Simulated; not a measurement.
This TiB structure is the end of a relaxation. The cell was found from a structure generator's guess, not taken from experiment.

Theory: DFT PBE, scalar-relativistic, plane waves, PAW. Cutoff 420 eV, Γ-centred mesh, Gaussian smearing, no spin polarisation.

```cif
data_structure
_symmetry_space_group_name_H-M 'P 1'
_symmetry_Int_Tables_number 1
_cell_length_a 4.0829
_cell_length_b 4.0829
_cell_length_c 4.5392
_cell_angle_alpha 90.000
_cell_angle_beta 90.000
_cell_angle_gamma 90.000
_cell_volume 75.67
loop_
_atom_site_label
_atom_site_type_symbol
_atom_site_fract_x
_atom_site_fract_y
_atom_site_fract_z
_atom_site_occupancy
Ti1 Ti 0.50000 0.00000 0.92769 1
Ti2 Ti 0.00000 0.50000 0.92769 1
Ti3 Ti 0.50000 0.50000 0.49278 1
B1 B 0.50000 0.00000 0.41182 1
B2 B 0.00000 0.50000 0.41182 1
B3 B 0.00000 0.00000 0.61734 1
```

Formation energies are uncorrected and refer to the elements' standard structures at the same level.

(1) What space group does it have?

(2) What is its formation energy per atom?

(3) Is it a metal?

## Answers

(1) P4mm (No. 99). Conventional cell: a = 4.083 Å, c = 4.539 Å. Around Ti on a site of symmetry 2mm lie 1 B at 2.20 Å, 1 B at 2.34 Å, 2 B at 2.48 Å and 6 Ti at 2.84–2.89 Å; Ti on a site of symmetry 4mm is surrounded by 4 B at 2.07 Å, 4 Ti at 2.84 Å and 4 B at 2.94 Å; B on a site of symmetry 2mm has 3 Ti at 2.07–2.20 Å, 2 B at 2.24 Å and 1 Ti at 2.34 Å; around B on a site of symmetry 4mm lie 4 B at 2.24 Å, 4 Ti at 2.48 Å and 4 Ti at 2.94 Å.

(2) +0.47 eV/atom. It can't be a ground state, since the elements alone are lower.

(3) Yes, bands cross the Fermi level on the 10×10×8 mesh.

The last run used a 10×10×8 mesh (in the run's order of axes) for its 6-atom cell and Gaussian smearing of 0.10 eV. Symmetry constrained the relaxation, so the result can be a saddle point.

Wall time of the runs with 6 atoms in the input, where recorded: PBE single point (2 runs), 3.1 to 15 s each; PBE cell relaxation (2 runs), 37 s to 2.6 min each. They ran on one thread of Intel Xeon Platinum 8259CL (Skylake/Cascade Lake). Launch command: `dft run input.yaml --threads 1 --pin off --max-ram 2560MiB --backend cpu --events-out ev --progress --plain --runs-dir out`. Each time covers all that its run computed. The hosts were shared with other jobs. The program was a development build.
